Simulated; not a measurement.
**Calculated electric field gradients for Ta2O5**

The cell is a structure deposited in the COD, its atoms then relaxed with PBE in this cell.

Space group Pccm (No. 49); a = 3.6770, b = 6.2170, c = 7.7940 Å.

```
site  Wyckoff  site symmetry       x       y       z
 Ta1       2b          ..2/m  0.5000  0.5000  0.5000
 Ta3       2a          ..2/m  0.0000  0.0000  0.5000
  O5       4q            ..m  0.9986  0.6780  0.5000
  O9       2h            222  0.5000  0.5000  0.7500
 O11       2d          ..2/m  0.5000  0.0000  0.5000
 O13       2e            222  0.0000  0.0000  0.7500
```

One atom of each set is listed.

Level of theory: DFT, LDA, plane waves and PAW, scalar-relativistic, 420 eV cutoff, Γ-centred 7×4×3 k-points, Fermi–Dirac smearing 0.02 eV.

V_zz is the principal component of the electric field gradient with the largest magnitude, η = (V_xx − V_yy)/V_zz and C_Q = eQV_zz/h. ν_Q = 3|C_Q|/[2I(2I − 1)].

¹⁸¹Ta: I = 7/2, Q = 3170 mb; 17O: I = 5/2, Q = -25.58 mb. Quadrupole moments are those of Pyykkö's year-2017 table.

| site | atoms | first shell | C_Q (MHz) | η | ν_Q (MHz) |
| --- | --- | --- | --- | --- | --- |
| Ta1 | 2 | 6 O at 1.95–2.15 Å | 5588 | 0.77 | 399 |
| Ta3 | 2 | 6 O at 1.84–2.00 Å | 3750 | 0.95 | 268 |
| O5 | 4 | 3 Ta at 2.00–2.15 Å | -3.80 | 0.48 | 0.569 |
| O9 | 2 | 2 Ta at 1.95 Å, angle 180° | -1.56 | 0.88 | 0.235 |
| O11 | 2 | 2 Ta at 1.84 Å, angle 180° | -4.48 | 0.13 | 0.672 |
| O13 | 2 | 2 Ta at 1.95 Å, angle 180° | 1.33 | 0.54 | 0.199 |

At this cell the LDA pressure is -2.8 GPa (principal stresses up to 12 GPa in size), so it isn't the equilibrium cell of LDA. This high-symmetry form of Ta2O5 is unstable when cold, to bending of the straight metal–oxygen–metal chains of this idealised model. The symmetry of the cell holds that distortion back, wholly or in part, and it would change the field gradients, the more the larger the distortion. Without spin–orbit coupling the gradients at and beside Ta can be off by some per cent, at some sites by more. With a gap of 0.3 eV on this mesh, the gradients can still move by some per cent as the k-mesh gets denser. Where η is near 1 the sign of V_zz means little.

The run took 8.3 s of wall time (30 s of CPU time) and 0.75 GiB at its peak, on 4 threads of Arm Neoverse V1 (aarch64; 8 cores open to the job, memory cap 8.0 GiB, no GPU), a shared host with a load of 0.3 a core.
